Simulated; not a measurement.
**CsBiF$_{6}$ in the program, settings compared**

input.yaml:

```yaml
crystal:
  lattice:
    - [3.836048, 2.214741, 2.616064]
    - [-3.836048, 2.214741, 2.616064]
    - [0.0, -4.429492, 2.616064]
  atoms:
    - { symbol: Bi, position: [0.0, 0.0, 0.0] }
    - { symbol: Cs, position: [0.5, 0.5, 0.5] }
    - { symbol: F, position: [0.716, 0.789, 0.103] }
    - { symbol: F, position: [0.103, 0.716, 0.789] }
    - { symbol: F, position: [0.789, 0.103, 0.716] }
    - { symbol: F, position: [0.284, 0.211, 0.897] }
    - { symbol: F, position: [0.897, 0.284, 0.211] }
    - { symbol: F, position: [0.211, 0.897, 0.284] }
  symmetry: { tolerance: 0.0003 }
kpoints:
  mp_grid: { grid: [4, 4, 4], shift: [0, 0, 0] }
magnetization:
  spin_polarized: false
scf:
  occupations: { method: fermi_dirac }
hamiltonian:
  pseudopotentials: { kind: paw }
  xc: pbe
total_charge: -2
basis:
  ecutwfc: 420
output:
  forces: true
  stress: true
  eigenvalues: true
```

Launch command:

```bash
dft run input.yaml --threads 1 --pin off --max-ram 2560MiB --backend cpu --events-out ev --progress --plain --runs-dir out
```

Origin of the cell: a known structure type with other elements, at an estimated volume, so it need not be a known compound.

The smearing width isn't typed, so it takes its default of 0.1 eV.

Output of this run (shortened):

```
Warning: crystal.lattice misses the space group found at crystal.symmetry.tolerance 3.0e-4 in a digit that the deck types, which is why this is a warning: making the lattice exact moves one o […]
Pseudopotentials: kind: paw
Pseudopotential: Bi, paw, valence charge 15, recommended cutoff 420 eV (normal), Bi.paw
Pseudopotential: Cs, paw, valence charge 9, recommended cutoff 420 eV (normal), Cs.paw
Pseudopotential: F, paw, valence charge 7, recommended cutoff 420 eV (normal), F.paw
Functional definition: PBE
  exchange = pbe_x(kappa = kappa, mu = beta*pi^2/3)
  correlation = pbe_c(beta = beta)
Crystal: 8 atoms, lattice volume = 133.354 Å³
Basis set: ecut = 420 eV, 2589 PW (Γ), exchange–correlation on 72×72×72 points (8 copies of the dense FFT grid, shifted against one another)
Bands: 42, of which v1, the nominal top of the filled ones, is band 34 counted from 1 (33 counted from 0)
Symmetry: 6 space group operations
[… 8 lines left out …]
Initial density: superposition of atomic densities (neutral atoms scaled as one to the charged cell's electrons: chi_scale 0, normalization atom), corrected by the library's trained network
Functional: x = pbe(κ = 0.804, μ = 0.219515), c = pbe(β = 0.066725)
SCF iter   1: F=—  HF=-22902.343749 eV  Δρ=8.75e-2  dr2=6.15e0
SCF iter   2: F=—  HF=-22900.484815 eV  Δρ=2.65e-2  dr2=3.44e-1  defer=2
SCF iter   3: F=—  HF=-22900.389052 eV  Δρ=1.14e-2  dr2=7.98e-2  defer=3
SCF iter   4: F=—  HF=-22900.363095 eV  Δρ=1.73e-3  dr2=4.42e-3  defer=3
SCF iter   5: F=—  HF=-22900.363900 eV  Δρ=4.06e-4  dr2=2.54e-4  defer=3
SCF iter   6: F=—  HF=-22900.364195 eV  Δρ=6.64e-5  dr2=7.02e-6  defer=3
SCF iter   7: F=—  HF=-22900.364299 eV  Δρ=1.22e-5  dr2=2.44e-7  defer=3
SCF iter   8: F=-22900.364300 eV  HF=-22900.364300 eV  Δρ=2.29e-6  dr2=6.93e-9
SCF 1 converged in 8 iterations: F = -22900.364300 eV  dr2 = 6.93e-9
SCF converged after 8 iterations
Free energy (F): -22900.364300 eV
Harris-Foulkes:  -22900.364300 eV  (|F-HF|=1.08e-8)
Internal energy: -22900.364280 eV  (E = F + TS)
E sigma→0 (E₀):  -22900.364290 eV
Entropy (-TS):   -0.000020 eV (-0.002 meV/atom)
Fermi energy:    10.048582 eV
--- Per-component energies (eV) ---
  E_band       = -365.543639
  E_kinetic    = 1744.230461
  E_local      = -6682.618108  (includes V_loc(G=0)·N_el)
  E_nonlocal   = 1055.525110
  E_hartree    = 2575.681384
  E_xc         = -831.637733
  E_vxc        = -919.803511  (∫ρ·V_xc dr)
  E_paw        = -16943.063175  (= ΣΔE_a)
  E_vpaw       = -714.248787  (= ΣTr[D̂ρ^β])
  E_aug_tail   = 0.011397  (compensation charges beyond the density's cutoff)
  E_ewald      = -3818.493617
  E_smearing   = -0.000020  (= −TS)
  E_deformation_potential = -25.161130  (in the stress; not in F)
  Σ components = -22900.364300   (vs F -22900.364300, Δ=0.00e0)
--- Forces (eV/Å), atoms counted from 1 ---
  atom   1  Bi     0.000000     0.000000     0.000000
  atom   2  Cs     0.000000     0.000000     0.000000
  atom   3  F     -1.475198    -8.067780    -5.699917
  atom   4  F      7.724505     2.756336    -5.699910
  atom   5  F     -6.249307     5.311455    -5.699908
  atom   6  F      1.475198     8.067780     5.699917
  atom   7  F     -7.724505    -2.756336     5.699910
  atom   8  F      6.249307    -5.311455     5.699908
  max |Σ_I F_I| component: 8.88e-16 eV/Å
--- Stress (GPa, compression-positive) ---
       46.582442      -0.000000      -0.000000
        0.000000      46.582442       0.000005
        0.000000       0.000005      39.064657
  P = ⅓ Tr σ = 44.0765 GPa (440.765 kbar)
```

The same input was run again with these changes:

1. `scf.occupations.method` fermi_dirac → cold; `scf.occupations.width` default → 0.3; `kpoints.mp_grid.grid` [4, 4, 4] → [3, 3, 3]
2. `scf.convergence.dr2_threshold` default → 1.0e-09
3. `scf.algorithm` default → density_mixing; `kpoints.mp_grid.shift` [0, 0, 0] → [0.5, 0.5, 0.5]
4. `accuracy` default → low; `kpoints.mp_grid.grid` [4, 4, 4] → [6, 6, 6]

```csv
run,end,SCF iterations,P (GPa),max force component (eV/Å),moment (μB),ΔE(σ→0) (meV/atom)
base,converged,8,–,8.068,–,0
1,converged,8,–,8.058,–,-0.31
2,converged,9,–,8.068,–,0.00
3,converged,8,–,8.065,–,-0.03
4,converged,8,–,8.066,–,-0.03
```

Energies are compared only where functional, datasets, charge and starting cell are the same.

Caveats of the base run: charged cell with a uniform background, whose pressure depends on convention; no spin-orbit coupling, though heavy elements are present; the given cell is far from equilibrium, with atoms too close or a volume far off.

Run 1: wide smearing.

The base run took 4.9 s on 1 thread of Arm Neoverse V2, with other jobs on the host, peak memory 0.4 GiB, from the program's own first density.
